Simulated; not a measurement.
# CdI2: a single-point run

The task is a single-point run on CdI2. The structure is shown as the input types it.

Computed with an electronic-structure code (density functional or hybrid calculation with the settings of its input, plane waves (as first typed), unless a step's input says otherwise).

6 further runs of the same task are left out: 6 that didn't finish.

## (1) The system as given

It takes space group P-3m1 (No. 164, trigonal). Conventional cell: a = 4.247 Å, b = 4.247 Å, c = 6.895 Å, α = 90.00°, β = 90.00°, γ = 120.00°. Around Cd (site symmetry -3m) lie 6 I at 2.99 Å. I (site symmetry 3m) is surrounded by 3 Cd at 2.99 Å.

As a file:

```cif
data_structure
_symmetry_space_group_name_H-M 'P-3m1'
_symmetry_Int_Tables_number 164
_cell_length_a 4.2470
_cell_length_b 4.2470
_cell_length_c 6.8950
_cell_angle_alpha 90.000
_cell_angle_beta 90.000
_cell_angle_gamma 120.000
_cell_volume 107.70
loop_
_atom_site_label
_atom_site_type_symbol
_atom_site_symmetry_multiplicity
_atom_site_Wyckoff_symbol
_atom_site_fract_x
_atom_site_fract_y
_atom_site_fract_z
_atom_site_occupancy
Cd1 Cd 1 a 0.00000 0.00000 0.00000 1
I1 I 2 d 0.33333 0.66667 0.24939 1
```

## (2) The run

Input file input.yaml:

```yaml
crystal:
  lattice:
    - [4.2470087538, 0.0, 0.0]
    - [-2.1235043769, 3.6780174709, 0.0]
    - [0.0, 0.0, 6.8950250881]
  atoms:
    - { symbol: Cd, position: [0.0, 0.0, 0.0] }
    - { symbol: I, position: [0.3333333333, 0.6666666667, 0.2493934742] }
    - { symbol: I, position: [0.6666666667, 0.3333333333, 0.7506065258] }
kpoints:
  mp_grid: { grid: [1, 1, 1] }
hamiltonian:
  xc: pbe
scf:
  occupations: { method: fixed }
  n_extra_bands: 4
output:
  forces: true
  stress: true
  eigenvalues: true
```

On the command line:

```sh
> dft run input.yaml --threads 4 --pin off --max-ram 3686MiB --backend cpu --events-out ev --progress --plain --runs-dir out
```

Q: Will this input give a usable result? If not, why, and what should change?

The run converged and reported no error. It gives a pressure of 21 GPa, which is large; a structure far from rest gives such values too, whatever the setting.

Look at the input: kpoints.mp_grid.grid is [1, 1, 1]. One k-point can't sample the Brillouin zone of so small a cell.

To check: set kpoints.mp_grid.grid to [6, 6, 4].

Cost: of two timed runs behind this (inputs of 3 atoms), the shorter took 1.4 s of wall time and the longer 2.8 s, on 4 threads (processor not recorded). For example: PBE single point, 2.8 s. The program was a development build.
